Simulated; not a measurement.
# BN: what a guessed cell relaxes into

The task: take a trial cell of BN to zero force and stress.

Method: DFT PBE, scalar-relativistic, plane waves, PAW.

1 further run of the same task is left out (it didn't finish).

## Step 1: The structure to begin with

It takes space group I-42d (No. 122, tetragonal). The conventional cell has a = 5.683 Å, b = 5.683 Å, c = 4.019 Å, α = 90.00°, β = 90.00°, γ = 90.00°. Around B (site symmetry 2) lie 3 N at 1.42 Å. N (site symmetry 2) is surrounded by 3 B at 1.42 Å.

Structure file:

```xyz
8
Lattice="-2.8416 2.8416 2.0093 2.8416 -2.8416 2.0093 2.8416 2.8416 -2.0093" Properties=species:S:1:pos:R:3 pbc="T T T"
B     1.4208    2.1312   -0.5023
B     1.4208    0.7104    1.5070
B    -0.7104    1.4208    2.5116
B     3.5520    1.4208    0.5023
N     0.7104    1.4208    2.5116
N     2.1312    1.4208    0.5023
N     1.4208   -0.7104    1.5070
N     1.4208    3.5520   -0.5023
```

The cell is invented: 3-connected net, two elements alternating (I-42d, No. 122). Lengths come from tabulated atomic sizes and are only a guess.

## Step 2: A first look at the guess

Input file input.yaml:

```yaml
crystal:
  lattice:
    - [-2.8416007, 2.8416007, 2.00931364]
    - [2.8416007, -2.8416007, 2.00931364]
    - [2.8416007, 2.8416007, -2.00931364]
  atoms:
    - { symbol: B, position: [0.25000012, 0.125, 0.62500012] }
    - { symbol: B, position: [0.49999988, 0.625, 0.37499988] }
    - { symbol: B, position: [0.875, 0.50000012, 0.12500012] }
    - { symbol: B, position: [0.375, 0.74999988, 0.87499988] }
    - { symbol: "N", position: [0.875, 0.74999988, 0.37499988] }
    - { symbol: "N", position: [0.375, 0.50000012, 0.62500012] }
    - { symbol: "N", position: [0.25000012, 0.625, 0.12500012] }
    - { symbol: "N", position: [0.49999988, 0.125, 0.87499988] }
basis:
  ecutwfc: 420
kpoints:
  mp_grid: { grid: [6, 6, 6] }
hamiltonian:
  xc: pbe
scf:
  occupations: { method: gaussian, width: 0.1 }
  lower_state_search: "off"
output:
  forces: true
  stress: true
  eigenvalues: true
```

The run is started by

```bash
$ dft run input.yaml --threads 1 --pin off --max-ram 2560MiB --backend cpu --events-out ev --progress --plain --runs-dir out
```

The log of the run (excerpt; [...] marks lines left out):

```text
Warning: RAYON_NUM_THREADS=1 ignored (pool sized by the plan → 1); use --threads N
[...]
Pseudopotentials: kind: paw
Pseudopotential: B, paw, valence charge 3, recommended cutoff 420 eV (normal), B.paw
Pseudopotential: N, paw, valence charge 5, recommended cutoff 420 eV (normal), N.paw
Functional definition: PBE
[...]
Crystal: 8 atoms, lattice volume = 64.898 Å³
Basis set: ecut = 420 eV, 1295 PW (Γ), exchange–correlation on 64×64×64 points (8 copies of the dense FFT grid, shifted against one another)
Bands: 24, of which v1, the nominal top of the filled ones, is band 16 counted from 1 (15 counted from 0)
Symmetry: 8 space group operations
Space group: I-42d (ITA 122), of the structure as read, at distance tolerance 4.0e-5 Å
k-points: 30 of 216 (time reversal used)
[...]
SCF iter   1: F=—  HF=-2166.234521 eV  |F-HF|=—  |Δ(HF+E_count)|=         —  Δρ=7.40e-3  dr2=2.67e-2  ethr=1.77e-3  ⟨swp⟩=6.5  Hψ=3829  notcnv=0  defer=4
[...]
SCF iter   6: F=-2166.238608 eV  HF=-2166.238608 eV  |F-HF|=6.38e-9  |Δ(HF+E_count)|=   1.11e-6  Δρ=4.35e-6  dr2=9.24e-9  ethr=3.13e-10  ⟨swp⟩=8.7  Hψ=3219  notcnv=0
[...]
SCF converged after 6 iterations
Free energy (F): -2166.238608 eV
[...]
E sigma→0 (E₀):  -2166.238608 eV
Fermi energy:    8.148021 eV
[...]
--- Forces (eV/Å), atoms counted from 1 ---
  atom   1  B     -0.00000000     1.91287861    -0.00000000
  atom   2  B      0.00000000    -1.91287861     0.00000000
  atom   3  B      1.91287861    -0.00000000     0.00000000
  atom   4  B     -1.91287861    -0.00000000    -0.00000000
  atom   5  N     -1.96519046    -0.00000000     0.00000000
  atom   6  N      1.96519046     0.00000000     0.00000000
  atom   7  N     -0.00000000     1.96519046     0.00000000
  atom   8  N      0.00000000    -1.96519046     0.00000000
[...]
--- Stress (GPa, compression-positive) ---
       21.873983      -0.000000       0.000000
       -0.000000      21.873983      -0.000000
        0.000000       0.000000      31.473840
  P = ⅓ Tr σ = 25.0739 GPa (250.739 kbar)
--- Band table (eV; the first three rows and the last of 30) ---
  k-point 0: bands = ["-12.2535", "-8.9836", "-8.6684", "-8.6684", "-2.1700", "-1.9736", "-1.9736", "-1.0435", "0.3458", "1.2659", "1.2659", "3.2271", "3.8568", "4.6982", "4.6982", "5.8938", "10.8580", "10.8580", "11.9710", "12.0554", "14.9274", "16.4657"]
[...]
```

Wall time 4.6 s (1 thread of Arm Neoverse V1, shared host); peak memory 0.29 GiB.

Read-out: pressure 25.1 GPa, largest force 1.97 eV/Å, gap on this mesh 4.06 eV. A cheap, loose relaxation comes first.

## Step 3: Rough relaxation on the coarse mesh

input.yaml: that of step 2 with these lines changed.

```diff
@@ -27 +27,6 @@
   eigenvalues: true
+relax:
+  adjacent_minimum: "off"
+  f_tol: 0.04
+  max_steps: 70
+  cell: { stress_tol: 0.4 }
```

The run is started by

```bash
$ dft run input.yaml --threads 1 --pin off --max-ram 2560MiB --backend cpu --events-out ev --progress --plain --runs-dir out
```

The log of the run:

```text
Warning: RAYON_NUM_THREADS=1 ignored (pool sized by the plan → 1); use --threads N
Engine: dft, aarch64-unknown-linux-gnu
Pseudopotentials: kind: paw
Pseudopotential: B, paw, valence charge 3, recommended cutoff 420 eV (normal), B.paw
Pseudopotential: N, paw, valence charge 5, recommended cutoff 420 eV (normal), N.paw
Functional definition: PBE
  parameter kappa = 0.804
  parameter beta = 0.06672455060314922
  exchange = pbe_x(kappa = kappa, mu = beta*pi^2/3)
  correlation = pbe_c(beta = beta)
Crystal: 8 atoms, lattice volume = 64.898 Å³
Basis set: ecut = 420 eV, 1295 PW (Γ), exchange–correlation on 64×64×64 points (8 copies of the dense FFT grid, shifted against one another)
Bands: 24, of which v1, the nominal top of the filled ones, is band 16 counted from 1 (15 counted from 0)
Symmetry: 8 space group operations
Space group: I-42d (ITA 122), of the structure as read, at distance tolerance 4.0e-5 Å
k-points: 30 of 216 (time reversal used)
Non-local potential: B, projectors of the file, l = 0: 2, l = 1: 2, l = 2: 1
Non-local potential: N, projectors of the file, l = 0: 2, l = 1: 2, l = 2: 1
PAW form: soft (Blöchl's): semilocal exchange-correlation on the pseudo side does not see the compensation charge
PAW one-centre angular grid: B, 110 points (default); XC on 64 Gauss nodes
PAW one-centre angular grid: N, 110 points (default); XC on 64 Gauss nodes
Initial density: superposition of atomic densities (neutral atoms: chi_scale 0, normalization atom), corrected by the library's trained network
Initial wavefunctions: pseudopotential atomic-orbital guess
Functional: x = pbe(κ = 0.804, μ = 0.2195149727645171), c = pbe(β = 0.06672455060314922)
SCF iter   1: F=—  HF=-2166.234524 eV  |F-HF|=—  |Δ(HF+E_count)|=         —  Δρ=7.40e-3  dr2=2.67e-2  ethr=1.77e-3  ⟨swp⟩=6.5  Hψ=3839  notcnv=0  defer=4
preconditioner: auto → none  [insulator: Δε(μ)=4.078 eV  Ē_g=15.669 eV  σ=0.100 eV  W_gap=1.00  n_scr=16 (ndim 8)  ℏωp=26.1 eV  f_vac=0.023  D(μ)=0.00/eV (n_scr^D=0)  ε∞_Penn≈3.8]
SCF iter   2: F=—  HF=-2166.235946 eV  |F-HF|=—  |Δ(HF+E_count)|=   1.42e-3  Δρ=3.39e-3  dr2=3.54e-3  ethr=8.34e-5  ⟨swp⟩=2.7  Hψ=1465  notcnv=0  defer=27
SCF iter   3: F=—  HF=-2166.238403 eV  |F-HF|=—  |Δ(HF+E_count)|=   2.46e-3  Δρ=8.57e-4  dr2=2.45e-4  ethr=1.11e-5  ⟨swp⟩=2.8  Hψ=1092  notcnv=0  defer=27
SCF iter   4: F=—  HF=-2166.238617 eV  |F-HF|=—  |Δ(HF+E_count)|=   2.14e-4  Δρ=3.39e-4  dr2=5.78e-5  ethr=7.65e-7  ⟨swp⟩=2.0  Hψ=1100  notcnv=0  defer=27
SCF iter   5: F=—  HF=-2166.238607 eV  |F-HF|=—  |Δ(HF+E_count)|=   1.05e-5  Δρ=4.11e-5  dr2=4.51e-7  ethr=1.80e-7  ⟨swp⟩=2.0  Hψ=1086  notcnv=0  defer=27
SCF iter   6: F=-2166.238608 eV  HF=-2166.238608 eV  |F-HF|=6.52e-9  |Δ(HF+E_count)|=   1.10e-6  Δρ=4.31e-6  dr2=9.07e-9  ethr=3.13e-10  ⟨swp⟩=10.8  Hψ=3775  notcnv=0
SCF 1 converged in 6 iterations: F = -2166.238608 eV  dr2 = 9.07e-9
relax step   1: F+E_penalty+E_count = -2166.23860767 eV  Δ(F+E_penalty+E_count) = +0.000e0 eV  max|allowed force component| = 1.965e0 eV/Å  Δτ_max = 0.0000 Å  P = +25.074 GPa  Ω = 64.898 Å³  (6 SCF iters, dr2 threshold 1.00e-7 eV, accepted)
Crystal: 8 atoms, lattice volume = 68.628 Å³
Basis set: ecut = 420 eV, 1359 PW (Γ), exchange–correlation on 64×64×64 points (8 copies of the dense FFT grid, shifted against one another)
Initial density: handed on by an earlier stage of this run
Initial wavefunctions: those handed on with the density
iter 1 solved again at ethr=6.65e-4 eV; its pass at ethr=3.10e-3 eV (dr2=2.13e-1 eV) is discarded
SCF iter   1: F=—  HF=-2166.804548 eV  |F-HF|=—  |Δ(HF+E_count)|=         —  Δρ=1.69e-2  dr2=2.09e-1  ethr=6.65e-4  ⟨swp⟩=1.3  Hψ=4365  notcnv=0
preconditioner: auto → none  [insulator: Δε(μ)=3.948 eV  Ē_g=15.094 eV  σ=0.100 eV  W_gap=1.00  n_scr=16 (ndim 8)  ℏωp=25.4 eV  f_vac=0.039  D(μ)=0.00/eV (n_scr^D=0)  ε∞_Penn≈3.8]
SCF iter   2: F=—  HF=-2166.741581 eV  |F-HF|=—  |Δ(HF+E_count)|=   6.30e-2  Δρ=6.86e-3  dr2=2.17e-2  ethr=6.53e-4  ⟨swp⟩=2.4  Hψ=1393  notcnv=0
SCF iter   3: F=—  HF=-2166.735588 eV  |F-HF|=—  |Δ(HF+E_count)|=   5.99e-3  Δρ=1.88e-3  dr2=2.24e-3  ethr=6.79e-5  ⟨swp⟩=2.2  Hψ=1163  notcnv=0
SCF iter   4: F=—  HF=-2166.735394 eV  |F-HF|=—  |Δ(HF+E_count)|=   1.94e-4  Δρ=7.25e-4  dr2=3.38e-4  ethr=7.00e-6  ⟨swp⟩=2.0  Hψ=1192  notcnv=0
SCF iter   5: F=—  HF=-2166.735385 eV  |F-HF|=—  |Δ(HF+E_count)|=   8.76e-6  Δρ=1.45e-4  dr2=1.20e-5  ethr=1.06e-6  ⟨swp⟩=2.8  Hψ=1215  notcnv=0
SCF iter   6: F=-2166.735385 eV  HF=-2166.735385 eV  |F-HF|=9.54e-9  |Δ(HF+E_count)|=   2.48e-7  Δρ=1.89e-5  dr2=1.59e-7  ethr=2.50e-9  ⟨swp⟩=4.7  Hψ=3759  notcnv=0
SCF 2 converged in 6 iterations: F = -2166.735385 eV  dr2 = 1.59e-7
relax step   2: F+E_penalty+E_count = -2166.73538540 eV  Δ(F+E_penalty+E_count) = -4.968e-1 eV  max|allowed force component| = 1.185e0 eV/Å  Δτ_max = 0.0122 Å  P = +8.151 GPa  Ω = 68.628 Å³  energy of the carried Pulay correction = -1.501e-2 eV  (6 SCF iters, dr2 threshold 8.00e-7 eV, accepted)
Crystal: 8 atoms, lattice volume = 70.890 Å³
iter 1 solved again at ethr=3.15e-4 eV; its pass at ethr=3.10e-3 eV (dr2=1.01e-1 eV) is discarded
SCF iter   1: F=—  HF=-2166.909358 eV  |F-HF|=—  |Δ(HF+E_count)|=         —  Δρ=1.20e-2  dr2=9.93e-2  ethr=3.15e-4  ⟨swp⟩=1.3  Hψ=4317  notcnv=0
preconditioner: auto → none  [insulator: Δε(μ)=4.040 eV  Ē_g=14.889 eV  σ=0.100 eV  W_gap=1.00  n_scr=16 (ndim 8)  ℏωp=24.9 eV  f_vac=0.031  D(μ)=0.00/eV (n_scr^D=0)  ε∞_Penn≈3.8]
SCF iter   2: F=—  HF=-2166.879611 eV  |F-HF|=—  |Δ(HF+E_count)|=   2.97e-2  Δρ=4.80e-3  dr2=1.05e-2  ethr=3.10e-4  ⟨swp⟩=2.1  Hψ=1355  notcnv=0
SCF iter   3: F=—  HF=-2166.877194 eV  |F-HF|=—  |Δ(HF+E_count)|=   2.42e-3  Δρ=1.55e-3  dr2=1.18e-3  ethr=3.28e-5  ⟨swp⟩=2.2  Hψ=1153  notcnv=0
SCF iter   4: F=—  HF=-2166.877211 eV  |F-HF|=—  |Δ(HF+E_count)|=   1.71e-5  Δρ=7.09e-4  dr2=2.40e-4  ethr=3.68e-6  ⟨swp⟩=1.8  Hψ=1103  notcnv=0
SCF iter   5: F=—  HF=-2166.877225 eV  |F-HF|=—  |Δ(HF+E_count)|=   1.43e-5  Δρ=1.66e-4  dr2=1.24e-5  ethr=7.50e-7  ⟨swp⟩=2.0  Hψ=1157  notcnv=0
SCF iter   6: F=-2166.877226 eV  HF=-2166.877226 eV  |F-HF|=1.31e-8  |Δ(HF+E_count)|=   1.20e-6  Δρ=1.89e-5  dr2=1.55e-7  ethr=2.50e-9  ⟨swp⟩=4.4  Hψ=3716  notcnv=0
SCF 3 converged in 6 iterations: F = -2166.877226 eV  dr2 = 1.55e-7
relax step   3: F+E_penalty+E_count = -2166.87722629 eV  Δ(F+E_penalty+E_count) = -1.418e-1 eV  max|allowed force component| = 3.317e-1 eV/Å  Δτ_max = 0.0176 Å  P = -0.118 GPa  Ω = 70.890 Å³  energy of the carried Pulay correction = -2.371e-2 eV  (6 SCF iters, dr2 threshold 8.00e-7 eV, accepted)
[... 10 lines left out ...]
relax step   4: F+E_penalty+E_count = -2166.89296275 eV  Δ(F+E_penalty+E_count) = -1.574e-2 eV  max|allowed force component| = 3.069e-1 eV/Å  Δτ_max = 0.0076 Å  P = -0.013 GPa  Ω = 70.735 Å³  energy of the carried Pulay correction = -2.312e-2 eV  (5 SCF iters, dr2 threshold 8.00e-7 eV, accepted)
[... 12 lines left out ...]
relax step   5: F+E_penalty+E_count = -2166.90158156 eV  Δ(F+E_penalty+E_count) = -8.619e-3 eV  max|allowed force component| = 2.350e-1 eV/Å  Δτ_max = 0.0197 Å  P = +0.640 GPa  Ω = 70.413 Å³  energy of the carried Pulay correction = -2.189e-2 eV  (6 SCF iters, dr2 threshold 8.00e-7 eV, accepted)
[... 13 lines left out ...]
relax step   6: F+E_penalty+E_count = -2166.90409697 eV  Δ(F+E_penalty+E_count) = -2.515e-3 eV  max|allowed force component| = 2.432e-2 eV/Å  Δτ_max = 0.0057 Å  P = -0.049 GPa  Ω = 70.544 Å³  energy of the carried Pulay correction = -2.239e-2 eV  (6 SCF iters, dr2 threshold 8.00e-7 eV, accepted)
[... 11 lines left out ...]
relax step   7: F+E_penalty+E_count = -2166.94827205 eV  Δ(F+E_penalty+E_count) = -4.418e-2 eV  max|allowed force component| = 2.358e-2 eV/Å  Δτ_max = 0.0000 Å  P = +0.800 GPa  Ω = 70.544 Å³  stress off target by 1.06e0 GPa  SCF on the basis re-selected at this cell (its energy is not comparable with the rows above)  (6 SCF iters)
[... 14 lines left out ...]
relax step   8: F+E_penalty+E_count = -2166.94999659 eV  Δ(F+E_penalty+E_count) = -1.725e-3 eV  max|allowed force component| = 2.767e-2 eV/Å  Δτ_max = 0.0060 Å  P = -0.161 GPa  Ω = 70.669 Å³  energy of the carried Pulay correction = -3.503e-4 eV  (6 SCF iters, dr2 threshold 8.00e-7 eV, accepted)
iter 1 solved again at ethr=3.40e-8 eV; its pass at ethr=3.10e-3 eV (dr2=1.09e-5 eV) is discarded
SCF iter   1: F=—  HF=-2166.950738 eV  |F-HF|=—  |Δ(HF+E_count)|=         —  Δρ=7.31e-5  dr2=3.51e-7  ethr=3.40e-8  ⟨swp⟩=3.7  Hψ=5853  notcnv=0
preconditioner: auto → none  [insulator: Δε(μ)=4.038 eV  Ē_g=14.951 eV  σ=0.100 eV  W_gap=1.00  n_scr=16 (ndim 8)  ℏωp=25.0 eV  f_vac=0.007  D(μ)=0.00/eV (n_scr^D=0)  ε∞_Penn≈3.8]
SCF iter   2: F=—  HF=-2166.950718 eV  |F-HF|=—  |Δ(HF+E_count)|=   2.04e-5  Δρ=3.69e-5  dr2=8.50e-8  ethr=1.10e-9  ⟨swp⟩=2.0  Hψ=1200  notcnv=0
iter 3 did not close the SCF: its close was put off for the readings that it lacked (scf_convergence_deferred on its scf_iter line)
SCF iter   3: F=-2166.950719 eV  HF=-2166.950719 eV  |F-HF|=7.58e-10  |Δ(HF+E_count)|=   1.04e-6  Δρ=1.46e-6  dr2=5.11e-10  ethr=2.66e-10  ⟨swp⟩=2.0  Hψ=1200  notcnv=0
iter 4 did not close the SCF: its close was put off for the readings that it lacked (scf_convergence_deferred on its scf_iter line)
SCF iter   4: F=-2166.950719 eV  HF=-2166.950719 eV  |F-HF|=3.37e-11  |Δ(HF+E_count)|=  8.88e-10  Δρ=3.03e-7  dr2=1.66e-11  ethr=1.60e-12  ⟨swp⟩=2.0  Hψ=1193  notcnv=0
iter 5 did not close the SCF: its close was put off for the readings that it lacked (scf_convergence_deferred on its scf_iter line)
SCF iter   5: F=-2166.950719 eV  HF=-2166.950719 eV  |F-HF|=9.09e-13  |Δ(HF+E_count)|=  3.55e-11  Δρ=3.25e-8  dr2=2.22e-13  ethr=1.00e-12  ⟨swp⟩=1.0  Hψ=720  notcnv=0
iter 6 did not close the SCF: its close was put off for the readings that it lacked (scf_convergence_deferred on its scf_iter line)
SCF iter   6: F=-2166.950719 eV  HF=-2166.950719 eV  |F-HF|=4.55e-13  |Δ(HF+E_count)|=  9.09e-13  Δρ=6.60e-9  dr2=1.33e-14  ethr=1.00e-12  ⟨swp⟩=1.0  Hψ=720  notcnv=0
SCF iter   7: F=-2166.950719 eV  HF=-2166.950719 eV  |F-HF|=0.00e0  |Δ(HF+E_count)|=    0.00e0  Δρ=2.34e-9  dr2=2.67e-15  ethr=1.00e-12  ⟨swp⟩=1.0  Hψ=1578  notcnv=0
SCF 9 converged in 7 iterations: F = -2166.950719 eV  dr2 = 2.67e-15
relax step   9: F+E_penalty+E_count = -2166.95071903 eV  Δ(F+E_penalty+E_count) = -7.224e-4 eV  max|allowed force component| = 2.731e-2 eV/Å  Δτ_max = 0.0000 Å  P = -0.158 GPa  Ω = 70.669 Å³  stress off target by 1.78e-1 GPa  SCF on the basis re-selected at this cell (its energy is not comparable with the rows above)  (7 SCF iters)
basis re-selected at this cell: Δ(F+E_penalty+E_count) = -7.224e-4 eV, ΔP = +0.003 GPa vs the last step (what re-selecting the basis moved, of the pressure what is left beyond the Pulay correction that the steps carried, after the strain that the cell walked since its last selection, with what the two solves' SCF thresholds leave and, on support functions, any second-order correction that the steps lacked; it is no measure of the basis error at this ecutwfc). This SCF's stress stands 1.78e-1 GPa from its target on what of the cell is left free (relax.cell.stress_tol is 4.00e-1 GPa) and its largest allowed force component is 2.73e-2 eV/Å (relax.f_tol is 4.00e-2 eV/Å): within both
SCF converged after 7 iterations
Free energy (F): -2166.950719 eV
Harris-Foulkes:  -2166.950719 eV  (|F-HF|=0.00e0)
Internal energy: -2166.950719 eV  (E = F + TS)
E sigma→0 (E₀):  -2166.950719 eV
Fermi energy:    6.997395 eV
--- Per-component energies (eV) ---
  E_band       = -60.621076
  E_kinetic    = 728.192621
  E_local      = -1278.508450  (includes V_loc(G=0)·N_el)
  E_nonlocal   = 230.675640
  E_hartree    = 402.690470
  E_xc         = -367.331603
  E_vxc        = -455.712784  (∫ρ·V_xc dr)
  E_paw        = -826.580956  (= ΣΔE_a)
  E_vpaw       = -90.649440  (= ΣTr[D̂ρ^β])
  E_aug_tail   = 0.000398  (compensation charges beyond the density's cutoff)
  E_ewald      = -1056.088838
  E_smearing   = -0.000000  (= −TS)
  E_closure    = 0.000000  (closes the sum)
  Σ components = -2166.950719   (vs F -2166.950719, Δ=0.00e0)
--- Forces (eV/Å), atoms counted from 1 ---
  atom   1  B     -0.00000000     0.02730861     0.00000000
  atom   2  B     -0.00000000    -0.02730861    -0.00000000
  atom   3  B      0.02730861     0.00000000     0.00000000
  atom   4  B     -0.02730861    -0.00000000    -0.00000000
  atom   5  N     -0.00968460     0.00000000     0.00000000
  atom   6  N      0.00968460     0.00000000     0.00000000
  atom   7  N     -0.00000000     0.00968460     0.00000000
  atom   8  N     -0.00000000    -0.00968460    -0.00000000
  max |Σ_I F_I| component: 5.60e-16 eV/Å
--- Stress (GPa, compression-positive) ---
       -0.148490      -0.000000      -0.000000
       -0.000000      -0.148490      -0.000000
       -0.000000      -0.000000      -0.177694
  P = ⅓ Tr σ = -0.1582 GPa (-1.582 kbar)
--- Band table (eV; the first three rows and the last of 30) ---
  k-point 0: bands = ["-12.5142", "-9.6393", "-9.3095", "-9.3095", "-2.3263", "-2.3167", "-2.2659", "-2.2659", "-0.6689", "1.0334", "1.0334", "2.6871", "3.5441", "3.6691", "3.6691", "4.9465", "9.3681", "9.3681", "10.8564", "10.9288", "13.9058", "15.3372", "16.5500", "16.5500"]
  k-point 1: bands = ["-12.3934", "-10.0990", "-9.2701", "-9.0903", "-2.7776", "-2.4125", "-2.0077", "-1.6031", "-0.5660", "0.7681", "0.9156", "2.7882", "3.3009", "3.6325", "3.7592", "4.9740", "9.2272", "9.4628", "10.8324", "11.2738", "14.2075", "14.8922", "16.4427", "16.6777"]
  k-point 2: bands = ["-12.0408", "-10.8038", "-9.1676", "-8.9928", "-2.9928", "-2.7075", "-1.2527", "-0.8103", "-0.3733", "0.2251", "0.7280", "2.0105", "3.5867", "3.6351", "3.9064", "4.8832", "9.0161", "9.3949", "11.1372", "12.3267", "13.7191", "14.4909", "16.7136", "17.0220"]
  k-point 29: bands = ["-11.0349", "-11.0349", "-9.8525", "-9.8525", "-1.4138", "-1.4138", "-1.2128", "-1.2128", "-0.4412", "-0.4412", "0.5505", "0.5505", "3.6576", "3.6576", "4.8212", "4.8212", "9.1789", "9.1789", "13.0684", "13.0684", "14.1492", "14.1492", "14.9681", "14.9681"]
--- Relaxed structure (7 steps of the walk, 7 accepted, 2 SCFs on fresh bases) ---
  F+E_penalty+E_count = -2166.95071903 eV   max|allowed force component| = 2.731e-2 eV/Å   (the final SCF, on the basis selected at the relaxed cell)
  cell:  # Å, volume = 70.6689 Å³
    - [-3.0136326238551887, 3.0136326238551887, 1.9453060717797188]
    - [3.0136326238551887, -3.0136326238551887, 1.9453060717797188]
    - [3.0136326238551887, 3.0136326238551887, -1.9453060717797188]
  atoms:
    - { symbol: B, position: [0.25628242170973725, 0.125, 0.6312824217097374] }
    - { symbol: B, position: [0.49371757829026297, 0.6250000000000001, 0.36871757829026286] }
    - { symbol: B, position: [0.8750000000000001, 0.5062824217097373, 0.13128242170973714] }
    - { symbol: B, position: [0.37499999999999994, 0.743717578290263, 0.868717578290263] }
    - { symbol: N, position: [0.8750000000000001, 0.7399016782350343, 0.3649016782350342] }
    - { symbol: N, position: [0.37500000000000006, 0.510098321764966, 0.635098321764966] }
    - { symbol: N, position: [0.26009832176496583, 0.625, 0.13509832176496578] }
    - { symbol: N, position: [0.4899016782350343, 0.125, 0.8649016782350343] }
```

It took 52 s on 1 thread of Arm Neoverse V1, shared host; peak memory 0.31 GiB.

Relaxation path:

```csv
step,E - E(step 1) (eV/cell),largest force component (eV/Å),pressure (GPa),volume (Å³)
1,0.0000,1.9652,25.07,64.90
2,-0.4968,1.1847,8.15,68.63
3,-0.6386,0.3317,-0.12,70.89
4,-0.6544,0.3069,-0.01,70.74
5,-0.6630,0.2350,0.64,70.41
6,-0.6655,0.0243,-0.05,70.54
7,-0.7097,0.0236,0.80,70.54
8,-0.7114,0.0277,-0.16,70.67
9,-0.7121,0.0273,-0.16,70.67
```

Step 1 is the start. Steps 7, 9 each repeat the geometry before them on a plane-wave basis chosen anew, so the energy can jump there without any move.

Lengths and angles in the start's conventional setting:

|  | before | after | change |
| --- | --- | --- | --- |
| a (Å) | 5.683 | 6.027 | +6.1 % |
| b (Å) | 5.683 | 6.027 | +6.1 % |
| c (Å) | 4.019 | 3.891 | -3.2 % |
| volume (Å³/atom) | 8.11 | 8.83 | +8.9 % |
| shortest distance (Å) | 1.421 | 1.408 | -0.9 % |
| space group (0.01 Å) | I-42d | I-42d | same |

The run keeps the 8 symmetry operations of the start, so it could not have lowered the symmetry.

(Continued in part 2 of 2.)
